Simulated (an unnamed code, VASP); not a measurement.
**CuO, level by level in two programs**

```
Cu O
1.0
     2.55255    0.00000    0.00000
     0.00000    2.55255    0.00000
     0.00000    0.00000    2.55255
Cu O
1 1
Direct
  0.00000 0.00000 0.00000
  0.50000 0.50000 0.50000
```

Measurements of this composition are mostly on another form, of space group No. 15.

Single points on this cell with VASP 6.6.1 and the unnamed code. Each row is one pair of runs. Alike in all rows: k mesh: 7 × 7 × 7; smearing: gaussian, width 0.05 eV; VASP's potentials, cutoff: VASP PAW PBE potentials, release 64 (Cu, O), 520 eV; the unnamed code's potentials, cutoff: unnamed-code PAW, 500 eV.

```tsv
level	spin	gap on the k mesh at the Fermi level (eV), VASP	gap on the k mesh at the Fermi level (eV), the unnamed code	net moment per atom (μB), VASP	net moment per atom (μB), the unnamed code
r2SCAN+U (Cu d U = 7 eV)	collinear, random start	none	none	0.50	0.50
r2SCAN+U (Cu d U = 7 eV)	collinear, ferromagnetic start	none	none	2.00	2.00
r2SCAN+U (Cu d U = 4 eV)	collinear, ferromagnetic start	none	none	0.50	0.50
```

Net moment per atom (μB): the two programs differ by at most 0.

A gap of «none» marks a metal or a gap that the smearing closes.

Caveats: a cell with one magnetic atom can't hold antiferromagnetic order, which such compounds often take (some rows); the total moment is fixed, so each spin has its own Fermi level (some rows); the moment is held away from its start (VASP); the magnetic or orbital state may not be the lowest (unnamed code).

Wall times: r2SCAN+U single point in the unnamed code (3 runs), 3.3 to 27 s each on 2 threads of Intel Xeon Platinum 8259CL (Skylake/Cascade Lake). The hosts were shared, so the times are rough. The unnamed code was a development build.
